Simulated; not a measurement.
**Al started on a Si site next to Al started on a Si site in diamond Si, 64 atoms, charge 0**

All numbers below come from an electronic-structure code, DFT, PBEsol, PAW, plane waves.

Command:

```sh
dft run in.yaml --threads 8 --pin off --max-ram 118750MiB --runs-dir r --events-out ev --progress --plain --backend cuda --devices 0, --max-vram 170GiB
```

The input less its lattice and atoms (starting moments on atoms near the defect: 2 μB in all):

```yaml
crystal:
  symmetry: { detect: false }
kpoints:
  mp_grid: { grid: [1, 1, 1], shift: [0.25, 0.25, 0.25] }
hamiltonian:
  xc: pbesol
magnetization:
  spin_polarized: true
scf:
  occupations: { method: fermi_dirac, width: 0.01 }
relax:
  f_tol: 0.03
  max_steps: 80
  escape_saddle: false
  adjacent_minimum: "off"
output:
  forces: true
  eigenvalues: true
  populations: true
```

Start:

```xyz
64
Lattice="10.8656 0.0000 0.0000 0.0000 10.8656 0.0000 0.0000 0.0000 10.8656" Properties=species:S:1:pos:R:3 pbc="T T T"
Si   10.8549   10.8452   10.8635
Si   10.8610    0.0156    5.4296
Si    0.0146    5.4129   10.8588
Si   10.8647    5.3900    5.4434
Si    5.4168    0.0276   10.8625
Si    5.4436    0.0094    5.4533
Si    5.4417    5.4431   10.8494
Si    1.3331    1.4065    1.3415
Si    1.3854    1.3496    6.8175
Si    1.3544    6.7643    1.3572
Si    1.3882    6.7842    6.8125
Si    6.7542    1.3660    1.3699
Si    6.7855    1.3820    6.7844
Si    6.7996    6.7847    1.3336
Si    2.6881    2.7317    0.0281
Si    2.7079    2.7179    5.4293
Si    2.7234    8.1699   10.8640
Si    2.6927    8.1062    5.4664
Si    8.1775    2.7382   10.8608
Si    8.1295    2.7330    5.4374
Si    8.1327    8.1560    0.0311
Si    8.1447    8.1893    5.4031
Si    4.0628    4.0781    1.3944
Si    4.0879    4.1053    6.7438
Si    4.0548    9.5210    1.3412
Si    4.0885    9.4636    6.8137
Si    9.4878    4.1021    1.3708
Si    9.4941    4.0659    6.7850
Si    9.5224    9.5088    1.3752
Si    9.4987    9.5153    6.7928
Si    2.7490   10.8600    2.7370
Si    2.6961   10.8607    8.1422
Si    2.7385    5.4173    2.7001
Si    2.7052    5.3985    8.1520
Si    8.1381    0.0239    2.7025
Si    8.1550    0.0234    8.1584
Si    8.1231    5.4146    2.7064
Si    8.1271    5.4343    8.1522
Si    4.0226    1.3450    4.0449
Si    4.0581    1.3887    9.5274
Si    4.0728    6.7701    4.0922
Si    4.0510    6.7788    9.4999
Si    9.5038    1.3677    4.0952
Si    9.4656    1.3238    9.5112
Si    9.5122    6.7874    4.0748
Si    9.5314    6.7769    9.5018
Si    0.0338    2.6876    2.7112
Si   10.8598    2.7043    8.1767
Si   10.8601    8.1539    2.6961
Si   10.8613    8.1830    8.1580
Si    5.3928    2.6979    2.7163
Si    5.4211    2.7068    8.1744
Si    5.4280    8.1121    2.6973
Si    5.4325    8.1353    8.1494
Si    1.3721    4.0843    4.0720
Si    1.3667    4.0732    9.4875
Si    1.3404    9.5236    4.0883
Si    1.3435    9.4998    9.4844
Si    6.7979    4.0641    4.0699
Si    6.7771    4.0915    9.4611
Si    6.8093    9.5213    4.0574
Si    6.8018    9.5071    9.5125
Al    5.4367    5.4323    5.4316
Al    6.8154    6.8027    6.8125
```

Steps:

```tsv
step	energy less the first (eV)	largest force component (eV/Å)
start	0.000	1.109
1	-0.681	0.344
2	-0.741	0.032
3	-0.743	0.012
```

A structure on the way, about -0.68 eV from the start:

```
Si Al
1.0
    10.86558    0.00000    0.00000
     0.00000   10.86558    0.00000
     0.00000    0.00000   10.86558
Si Al
62 2
Direct
  0.99936 0.99915 0.00031
  0.00029 0.00056 0.50049
  0.00089 0.50071 0.00038
  0.99949 0.49931 0.49995
  0.50028 0.00091 0.00047
  0.49991 0.00007 0.49993
  0.50021 0.49991 0.99993
  0.12392 0.12623 0.12499
  0.12484 0.12411 0.62499
  0.12460 0.62415 0.12437
  0.12523 0.62546 0.62536
  0.62317 0.12495 0.12473
  0.62424 0.12522 0.62479
  0.62484 0.62540 0.12426
  0.24966 0.25064 0.00170
  0.24826 0.24929 0.50146
  0.24899 0.75125 0.00044
  0.24830 0.74992 0.50042
  0.75080 0.24972 0.00089
  0.75031 0.24960 0.49980
  0.74894 0.75036 0.00000
  0.75333 0.75506 0.49605
  0.37484 0.37560 0.12745
  0.37221 0.37296 0.62590
  0.37367 0.87635 0.12366
  0.37414 0.87492 0.62565
  0.87581 0.37499 0.12413
  0.87572 0.37335 0.62501
  0.87482 0.87428 0.12525
  0.87583 0.87577 0.62382
  0.25136 0.00049 0.25161
  0.24821 0.00072 0.75006
  0.24937 0.50094 0.24910
  0.24802 0.49869 0.75114
  0.75002 0.00157 0.24871
  0.74974 0.99940 0.74979
  0.75045 0.49871 0.24811
  0.75331 0.49772 0.75347
  0.37332 0.12558 0.37476
  0.37420 0.12471 0.87661
  0.37144 0.62742 0.37191
  0.37310 0.62457 0.87599
  0.87560 0.12413 0.37544
  0.87266 0.12290 0.87494
  0.87524 0.62517 0.37378
  0.87600 0.62385 0.87658
  0.00097 0.24940 0.25069
  0.00019 0.24809 0.75147
  0.00040 0.75007 0.24880
  0.99843 0.75026 0.75037
  0.49990 0.24861 0.24955
  0.49890 0.24895 0.75178
  0.49898 0.75054 0.24883
  0.49653 0.75300 0.75314
  0.12562 0.37531 0.37543
  0.12395 0.37441 0.87561
  0.12344 0.87597 0.37484
  0.12333 0.87439 0.87367
  0.62782 0.37172 0.37136
  0.62503 0.37426 0.87426
  0.62570 0.87629 0.37311
  0.62334 0.87570 0.87571
  0.49810 0.49852 0.49822
  0.62850 0.62790 0.62815
```

End:

```
Si Al
1.0
    10.86558    0.00000    0.00000
     0.00000   10.86558    0.00000
     0.00000    0.00000   10.86558
Si Al
62 2
Direct
  0.99962 0.99989 0.00007
  0.00016 0.00050 0.50138
  0.00026 0.50128 0.00062
  0.99979 0.49994 0.49998
  0.50114 0.00042 0.00043
  0.49958 0.00016 0.49993
  0.49962 0.49993 0.00019
  0.12459 0.12495 0.12514
  0.12427 0.12457 0.62383
  0.12430 0.62379 0.12467
  0.12444 0.62506 0.62509
  0.62335 0.12471 0.12475
  0.62469 0.12482 0.62512
  0.62469 0.62513 0.12486
  0.25056 0.25080 0.00104
  0.24880 0.24933 0.50168
  0.24857 0.75022 0.00097
  0.24873 0.75113 0.49976
  0.74974 0.24893 0.00100
  0.75067 0.24934 0.49997
  0.74897 0.74937 0.99852
  0.75413 0.75467 0.49610
  0.37537 0.37563 0.12656
  0.37039 0.37072 0.62857
  0.37460 0.87616 0.12399
  0.37356 0.87575 0.62515
  0.87582 0.37483 0.12409
  0.87563 0.37385 0.62540
  0.87369 0.87408 0.12419
  0.87549 0.87573 0.62340
  0.25056 0.00085 0.25084
  0.24863 0.00089 0.75021
  0.24890 0.50159 0.24929
  0.24874 0.49961 0.75104
  0.74981 0.00099 0.24893
  0.74895 0.99839 0.74930
  0.75077 0.49986 0.24915
  0.75436 0.49633 0.75457
  0.37520 0.12648 0.37579
  0.37451 0.12400 0.87621
  0.37016 0.62874 0.37060
  0.37343 0.62505 0.87582
  0.87562 0.12404 0.37503
  0.87362 0.12395 0.87427
  0.87541 0.62519 0.37400
  0.87556 0.62339 0.87603
  0.00039 0.25082 0.25102
  0.00055 0.24866 0.75036
  0.00056 0.75015 0.24894
  0.99815 0.74929 0.74942
  0.50126 0.24938 0.24959
  0.49936 0.24919 0.75107
  0.49936 0.75104 0.24921
  0.49568 0.75412 0.75422
  0.12605 0.37566 0.37563
  0.12369 0.37470 0.87622
  0.12362 0.87617 0.37479
  0.12376 0.87410 0.87412
  0.62850 0.37094 0.37079
  0.62488 0.37397 0.87576
  0.62474 0.87584 0.37386
  0.62295 0.87552 0.87555
  0.49720 0.49800 0.49776
  0.62787 0.62761 0.62771
```

Self-consistency was reached.

Time: 4.6 s of wall time on one NVIDIA GB200 with 8 processor threads, on a host shared with other runs; peak host memory 1.8 GiB.

Question: How much energy did the relaxation gain, and which atom moved most?

Answer: 0.74 eV in 3 steps, from a start with small random displacements; atom 24 (Si) moved 0.13 Å, the median atom 0.04 Å (drift of the whole cell removed).

The moment started at 2 μB and ended at 1.9 μB; no other spin state is shown. The one k point has no symmetry partners, which can distort the end along one axis.
